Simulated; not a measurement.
These are results of DFT PBE, scalar-relativistic, plane waves, PAW, not measurements. All cells share a 420 eV cutoff and Γ-centred k meshes spaced about 0.3 Å⁻¹ or finer (0.25 for metals, 2π included). Collinear spin in cells that started with moments and kept them past the coarse steps, no spin elsewhere.

Temperature and zero-point effects are left out. All come from trial cells, and lower structures may exist.

Question: Order these relaxed structures of Si₃IrRu by energy, lowest first, with the energy over the lowest of them.
A.

```xyz
10
Lattice="3.7399 0.0000 0.0000 -1.8699 3.2388 0.0000 0.0000 0.0000 12.5948" Properties=species:S:1:pos:R:3 pbc="T T T"
Si    1.8699    1.0796    5.5793
Si    1.8699    1.0796    0.6970
Si    0.0000    0.0000    3.1339
Si    0.0000    2.1592    6.9944
Si    0.0000    2.1592   11.8767
Si    0.0000    0.0000    9.4313
Ru    0.0000    2.1592    4.5571
Ru    1.8699    1.0796   10.8545
Ir    0.0000    2.1592    1.7762
Ir    1.8699    1.0796    8.0736
```

B.

```xyz
5
Lattice="-1.6071 1.6071 6.5582 1.6071 -1.6071 6.5582 1.6071 1.6071 -6.5582" Properties=species:S:1:pos:R:3 pbc="T T T"
Si    0.0000    0.0000   10.5461
Si    0.0000    0.0000    0.0127
Si    0.0000    0.0000    2.5689
Ru    0.0000    0.0000    8.0594
Ir    0.0000    0.0000    5.0456
```

C.

```xyz
5
Lattice="3.9791 0.0000 0.0000 -1.9895 3.4460 0.0000 0.0000 0.0000 5.2937" Properties=species:S:1:pos:R:3 pbc="T T T"
Si    0.0000    0.0000    5.1427
Si    1.9895    1.1487    1.9630
Si    0.0000    2.2973    3.3746
Ru    1.9895    1.1487    4.4266
Ir    0.0000    2.2973    0.9743
```

Answer: C (0 meV/atom), A (41 meV/atom), B (167 meV/atom). Forms: C P3m1, no spin; A P6_3mc, no spin; B I4mm, moments up to 0.2 μB. Counting Si atoms around Ir and Ru (those within 1.25 times the shortest such distance or 1.15 times the sum of covalent radii, 1.27 where that leaves under three; a plus sign parts nearer from farther groups): C has Ru 7+1, Ir 7+1; A has Ru 7, Ir 7; B has Ru 9, Ir 5+4.

Spin–orbit coupling, which can matter for Ir, is left out. Another magnetic order may lie lower. With atoms moved at random, P3m1 and P6_3mc came back. Without a clear test, and held by symmetry: I4mm. Some structure types and database cells were kept out of the candidates from the start, so a known form may be missing.

Cost: 6 of the runs behind this (PBE cell relaxation; inputs of 5 to 10 atoms) needed 16 s to 14 min of wall time each (median 59 s), on one thread of AMD EPYC 7R43 (Zen 3). Launch command: `dft run input.yaml --threads 1 --pin off --max-ram 2560MiB --backend cpu --events-out ev --progress --plain --runs-dir out`. The hosts were shared, so the times are rough. The program was a development build.
